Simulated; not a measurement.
## LDA, PBE, PBEsol and r²SCAN on CuI

```
Cu I
1.0
     0.00000    3.03952    3.03952
     3.03952    0.00000    3.03952
     3.03952    3.03952    0.00000
Cu I
1 1
Direct
  0.00000 0.00000 0.00000
  0.25000 0.25000 0.25000
```

Atom numbers follow the list: Cu1, I2.

The cell was built from the zincblende type and relaxed in the same program, and has space group F-43m; it needn't be a known or the stable phase.

No spin–orbit coupling, which matters for the heavy atoms here.

One fixed cell is solved with several functionals by full-potential LAPW, scalar-relativistically. A positive pressure means that the functional wants a larger cell.

Settings: a Γ-centred 12×12×12 k mesh, Fermi–Dirac smearing of 0.05 eV, basis error target 1 meV/atom, no spin polarisation.

Question: Order the settings by the pressure that they give at this fixed cell, lowest first.
A. PBE
B. PBEsol
C. r²SCAN
D. LDA

Answer: D (-4.67 GPa), B (-2.86 GPa), C (-1.18 GPa), A (0.01 GPa).

```csv
setting,P (GPa),gap over the k mesh and a high-symmetry path (eV),"lowest level at Γ above −25 eV, from the valence-band top or, without a gap, the Fermi level (eV)"
PBE,0.01,1.10,-13.99
LDA,-4.67,0.92,-14.01
PBEsol,-2.86,0.99,-14.01
r²SCAN,-1.18,1.59,-14.49
```

Run times: 4 timed runs behind this (inputs of 2 atoms) took 48 to 52 s of wall time each, on one thread (processor not recorded). Launch command of the longest: `dft run input.yaml --threads 1 --pin off --max-ram 2048MiB --backend cpu --events-out ev --progress --plain --runs-dir out`. The program was a development build.
